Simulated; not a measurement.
Forms of CaO: one energy to predict

Theory: DFT PBE, scalar-relativistic, plane waves, PAW. Settings: cutoff 420 eV, Γ-centred meshes spaced at most about 0.3 Å⁻¹ (2π included), Gaussian smearing. No spin polarisation.

Temperature and zero-point effects are left out. Rows are sorted by volume; energies count from the lowest form computed. Coordination counts O atoms around Ca (those within 1.25 times the shortest such distance or 1.15 times the sum of covalent radii). The table shows 6 of 13 forms computed.

```tsv
row	form	source	atoms	coordination	V (Å³/atom)	gap on mesh (eV)	ΔE (meV/atom)
1	rock salt type, Fm-3m	COD	2	Ca 6	14.1	3.66	0
2	tungsten carbide type, P-6m2	invented	2	Ca 6	14.1	3.33	251
3	zinc blende type, F-43m	invented	2	Ca 4	18.0	3.27	180
4	I4/mcm	invented	8	Ca 5	18.8	2.37	?
5	I-43m	invented	8	Ca 4	22.7	2.55	252
6	Fddd	invented	8	Ca 4	23.8	2.35	270
```

The cell of row 4:

```cif
data_structure
_symmetry_space_group_name_H-M 'I4/mcm'
_symmetry_Int_Tables_number 140
_cell_length_a 7.9383
_cell_length_b 7.9383
_cell_length_c 4.7707
_cell_angle_alpha 90.000
_cell_angle_beta 90.000
_cell_angle_gamma 90.000
_cell_volume 300.64
loop_
_atom_site_label
_atom_site_type_symbol
_atom_site_symmetry_multiplicity
_atom_site_Wyckoff_symbol
_atom_site_fract_x
_atom_site_fract_y
_atom_site_fract_z
_atom_site_occupancy
Ca1 Ca 8 h 0.85227 0.35227 0.50000 1
O1 O 8 h 0.14662 0.35338 0.50000 1
```

**Question.** Estimate the missing energy, and say where the row ranks.

**Answer.** 120 meV/atom, which puts it above row 1 and below row 3. Counting O atoms around Ca, row 4 has Ca 5 and the lowest form (row 1) has Ca 6. Shaken at random and relaxed again, this cell came back.

The lowest form is a structure that the Crystallography Open Database (COD) lists.

Kohn–Sham gaps at this level usually fall short of measured ones. Cells without such a test can be saddle points. Some structure types and database cells were kept out of the candidates from the start, so a known form may be missing.
